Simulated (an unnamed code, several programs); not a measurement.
SnTe built on the h-MgO prototype, relaxed with r2SCAN in the unnamed code (plane waves, PAW): the symmetry is P6_3/mmc (No. 194, hexagonal); conventional cell a = 5.388 Å, c = 6.424 Å, 40.37 Å³ an atom. Around Sn lie 5 Te at 3.11–3.21 Å; around Te lie 5 Sn at 3.11–3.21 Å. The cell was then scaled with its shape and fractional coordinates held, which makes it stiffer than a relaxed compression. The cell comes from a prototype generator: it can be a known phase or a hypothetical one. Spin polarisation is off.

```csv
V (Å³/atom),E (meV/atom)
37.952,16.51
40.375,0.00
41.586,3.58
42.797,13.55
```

Question: Pass a cubic E = c₀ + c₁u + c₂u² + c₃u³, with u = V − 40.677 Å³, through these points.

Answer: c₀ = 0.23, c₁ = +1.527, c₂ = 2.466, c₃ = -0.1052 (meV and Å³).

Question: Where is the minimum, and what bulk modulus follows?

Answer: dE/du = 0 at u = -0.304, so V₀ = 40.37 Å³. B = V₀ d²E/dV² = 40.37 × (2c₂ + 6c₃u) = 40.37 × 5.123 = 207 meV/Å³, and 1 meV/Å³ is 0.16022 GPa: 33 GPa. A third-order Birch-Murnaghan fit to all five points gives 40.37 Å³ and 33 GPa.

Question: Predict the energy and the pressure at the withheld volume, 39.164 Å³.

Answer: With u = -1.513: E ≈ 3.93 meV and P = −dE/dV ≈ +1.07 GPa. The run gives 3.89 meV and, from its stress, +1.06 GPa.

Time and hardware: 5 of the runs behind this (r2SCAN single point; inputs of 4 atoms) took 14 to 16 s of wall time each (median 15 s), on 2 threads of Arm Neoverse N1. Launch command: `dft run input.yaml --threads 2 --pin off --max-ram 2764MiB --backend cpu --events-out ev --progress --plain --runs-dir out`. The hosts were shared with other jobs. The unnamed code was a development build.
